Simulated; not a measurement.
Al3BP4, ordered on the zincblende lattice (I-42m) with 8 atoms a cell at its r2SCAN geometry, run at 2 levels of theory. Note: simulated data, non-magnetic, for a generated structure that need not be the stable one.

The r2SCAN input:
```yaml
crystal:
  lattice:
    - [-2.6298954552, 2.6298954552, 5.2200621692]
    - [2.6298954552, -2.6298954552, 5.2200621692]
    - [2.6298954552, 2.6298954552, -5.2200621692]
  atoms:
    - { symbol: B, position: [0.0, 0.0, 0.0] }
    - { symbol: P, position: [0.3338996754, 0.3338996754, 0.4392291497] }
    - { symbol: Al, position: [0.75, 0.25, 0.5] }
    - { symbol: P, position: [0.1053294743, 0.6661003246, 0.0] }
    - { symbol: Al, position: [0.5, 0.5, 0.0] }
    - { symbol: P, position: [0.8946705257, 0.8946705257, 0.5607708503] }
    - { symbol: Al, position: [0.25, 0.75, 0.5] }
    - { symbol: P, position: [0.6661003246, 0.1053294743, 0.0] }
kpoints:
  mp_grid: { grid: [8, 8, 8] }
  band_path:
    path:
      - [0.0, 0.0, 0.0]
      - [0.0, 0.0, 0.5]
      - [0.25, 0.25, 0.25]
      - [0.0, 0.5, 0.0]
      - [0.5, 0.5, -0.5]
      - [0.3134549677, 0.6865450323, -0.3134549677]
      - [-0.3134549677, 0.3134549677, 0.3134549677]
      - [-0.1269099353, 0.1269099353, 0.5]
      - [0.5, 0.5, -0.1269099353]
    npoints: 1
hamiltonian:
  xc: r2scan
scf:
  occupations: { method: fixed }
  n_extra_bands: 6
output:
  forces: true
  stress: true
  eigenvalues: true
```

Main results, then, where recorded, the levels near the gap in eV from the Fermi energy (columns number the bands from 0), one row a point of the path (Γ, X, P, N, M, S, S₀, R, G):
```
Crystal: 8 atoms, lattice volume = 144.415 Å³
Symmetry: 8 space group operations
Space group: I-42m (ITA 121)
```
```
Basis set: ecut = 500 eV, 3715 PW (Γ)
Bands: 22, of which v1, the nominal top of the filled ones, is band 16 counted from 1 (15 counted from 0)
k-points: 59 of 512 (time reversal used)
Free energy (F): -4818.886497 eV
Fermi energy:    5.888327 eV
--- Forces (eV/Å), atoms counted from 1 ---
  atom   1  B       0.00000      0.00000      0.00000
  atom   2  P       0.00284      0.00284      0.00127
  atom   3  Al      0.00000      0.00000      0.00000
  atom   4  P     -0.00284      0.00284    -0.00127
  atom   5  Al      0.00000      0.00000      0.00000
  atom   6  P     -0.00284    -0.00284      0.00127
  atom   7  Al      0.00000      0.00000      0.00000
  atom   8  P       0.00284    -0.00284    -0.00127
--- Stress (GPa, compression-positive) ---
        0.019794       0.000000       0.000000
        0.000000       0.019794       0.000000
        0.000000       0.000000       0.012037
  P = ⅓ Tr σ = 0.0172 GPa (0.172 kbar)
```
```tsv
band_11	band_12	band_13	band_14	band_15	band_16	band_17	band_18
-2.436	-2.436	-0.122	0.000	0.000	1.413	2.200	3.968
-1.366	-1.265	-0.934	-0.808	-0.643	2.228	3.585	3.647
-2.219	-1.301	-1.301	-0.925	-0.654	2.626	3.195	4.397
-2.228	-2.042	-1.953	-1.277	-1.055	3.330	3.638	4.238
-2.348	-1.799	-1.799	-1.269	-1.269	1.813	1.813	2.101
-2.859	-2.017	-1.911	-1.168	-0.803	2.134	3.442	3.799
-2.859	-2.017	-1.911	-1.168	-0.803	2.134	3.442	3.799
-1.577	-1.402	-1.336	-0.983	-0.790	2.520	3.873	4.007
-1.577	-1.402	-1.336	-0.983	-0.790	2.520	3.873	4.007
```

With r2SCAN the gap is 1.41 eV and direct, at Γ.

Q: In the first input these blocks are replaced (the band path and keys that only write files left aside):
```yaml
kpoints:
  mp_grid: { grid: [4, 4, 4] }
hamiltonian:
  xc: hse06
```
What comes out?

A:
```
Basis set: ecut = 420 eV, 2833 PW (Γ)
Bands: 22, of which v1, the nominal top of the filled ones, is band 16 counted from 1 (15 counted from 0)
k-points: 13 of 64 (time reversal used)
Exchange kernel: α = 0.2500, screened, ω = 0.2079 Å⁻¹, Wigner–Seitz truncation, v(0) = 1046.2701 eV·Å³, q-mesh 4×4×4
hybrid outer 1: dexx = +1.313e-2 eV, tail = 1.04e-5 eV
hybrid outer 2: dexx = +4.228e-7 eV, tail = 4.50e-9 eV, Δε = 1.15e-3 eV, ΔF = 1.21e-3 eV/Å
Free energy (F): -4798.471850 eV
Fermi energy:    5.564804 eV
--- Forces (eV/Å), atoms counted from 1 ---
  atom   1  B       0.00000      0.00000      0.00000
  atom   2  P     -0.05326    -0.05326    -0.05444
  atom   3  Al      0.00000      0.00000      0.00000
  atom   4  P       0.05326    -0.05326      0.05444
  atom   5  Al      0.00000      0.00000      0.00000
  atom   6  P       0.05326      0.05326    -0.05444
  atom   7  Al      0.00000      0.00000      0.00000
  atom   8  P     -0.05326      0.05326      0.05444
--- Stress (GPa, compression-positive) ---
       -0.459496       0.000000       0.000000
        0.000000      -0.459496       0.000000
        0.000000       0.000000      -0.489099
  P = ⅓ Tr σ = -0.4694 GPa (-4.694 kbar)
```
```tsv
band_11	band_12	band_13	band_14	band_15	band_16	band_17	band_18
-2.551	-2.551	-0.124	0.000	0.000	1.796	2.622	4.500
-1.415	-1.316	-0.982	-0.830	-0.678	2.685	4.017	4.074
-2.310	-1.344	-1.344	-0.973	-0.689	3.133	3.624	4.843
-2.328	-2.130	-2.047	-1.331	-1.082	3.820	4.142	4.694
-2.476	-1.873	-1.873	-1.322	-1.322	2.180	2.180	2.576
-3.009	-2.112	-1.998	-1.209	-0.827	2.564	3.900	4.235
-3.009	-2.112	-1.998	-1.209	-0.827	2.564	3.900	4.235
-1.642	-1.458	-1.392	-1.017	-0.830	2.972	4.382	4.401
-1.642	-1.458	-1.392	-1.017	-0.830	2.972	4.382	4.401
```
With HSE06 the gap is 1.80 eV and direct, at Γ. The mean stress, -0.5 GPa, is small, and the program warns that its thresholds are loose for a hybrid's stress.

The hybrids run on coarser meshes, which limits their stresses and small splittings of levels.

Totals of different functionals can't be compared.

Time and hardware: 5 timed runs behind this (inputs of 8 atoms) needed 16 s to 3.5 min of wall time each (median 37 s), on 4 threads of Intel Xeon at 2.5 GHz (Skylake/Cascade Lake). For example: r2SCAN single point, 24 s; r2SCAN relaxation, 39 s; HSE06 single point, 3.5 min. Launch command: `dft run input.yaml --threads 4 --pin off --max-ram 6451MiB --backend cpu --events-out ev --progress --plain --runs-dir out`. This isn't a like-for-like benchmark. The hosts were shared, so the times are rough. The program was a development build.
